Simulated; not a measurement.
# Errors in the atomisation enthalpy at 298 K

6 molecules with oxygen; the atomisation enthalpy at 298 K in kJ/mol, computed less measured. Shapes, held fixed at every level: PBE0-D4/def2-TZVP. Flexible molecules stand in one conformer, not always the lowest. Thermal terms are harmonic and unscaled (PBE0-D4/def2-TZVP); the spin-orbit lowering of the free atoms is taken from their spectra. Programs: an electronic-structure code. Measured values: Active Thermochemical Tables, CRC Handbook of Chemistry and Physics, NIST-JANAF tables.

Levels: A = SPW92/def2-TZVPP; B = B3LYP-D4/def2-TZVPP; C = PBE0-D4/def2-TZVPP; D = MP2/def2-TZVPP.

| molecule | from tabulated heats | A | B | C | D |
| --- | --- | --- | --- | --- | --- |
| C2H2O (ethenone) | 2168 | +394 | +9 | +24 | +9 |
| SClO2F (sulfuryl chloride fluoride) | 1533 | +506 | -51 | -7 | +41 |
| C2H5O (ethoxy radical) | 2784 | +442 | +19 | +26 | -56 |
| CH4N2O (urea) | 3029 | +579 | +13 | +12 | -45 |
| C2H6OS (dimethyl sulfoxide) | 3419 | +565 | -11 | +5 | -53 |
| C4H8O2 (2-methyl-1,3-dioxolane) | 5462 | +908 | -23 | +27 | -42 |

Problem. Sum up the errors.

Solution. 
```csv
level,kind,mean error,mean absolute error,worst case
SPW92/def2-TZVPP,LDA,+565.7,565.7,C4H8O2
B3LYP-D4/def2-TZVPP,global hybrid,-7.3,21.0,SClO2F
PBE0-D4/def2-TZVPP,global hybrid,+14.5,16.8,C4H8O2
MP2/def2-TZVPP,perturbation theory,-24.3,41.0,C2H5O
```

On this set PBE0-D4/def2-TZVPP has the smallest mean absolute error and SPW92/def2-TZVPP the largest. SPW92/def2-TZVPP is too high in 6 of 6; PBE0-D4/def2-TZVPP is too high in 5 of 6. Heats of the atoms come from ATcT where it has them. The tabulated values of SClO2F, CH4N2O are in doubt (older tables, estimates, or at odds with other calculations) and kept here. Over the 4 molecules whose values aren't doubted the mean absolute errors are A 577.2; B 15.5; C 20.5; D 40.0. Correlated wave functions converge slowly with the basis. Open shells run unrestricted. The set is small.

Time and hardware: 30 timed runs behind this (inputs of 5 to 14 atoms) took 0.45 s to 2 min of wall time each (median 3.3 s), on 2 to 4 threads of AMD EPYC 7R13 or Arm Neoverse V1 (where recorded), plus one NVIDIA H100 GPU for 5 of the runs. Among them: PBE0-D4/def2-TZVPP single point (6 runs), 0.8 to 12 s each on 2 to 4 threads, plus one NVIDIA H100 GPU for one of the runs; PBE0-D4/def2-TZVP vibrational analysis (6 runs), 21 s to 2 min each on 2 to 4 threads, plus one NVIDIA H100 GPU for one of the runs. Each time covers all that its run computed. Some hosts and some GPUs were shared with other jobs. The program was a development build.
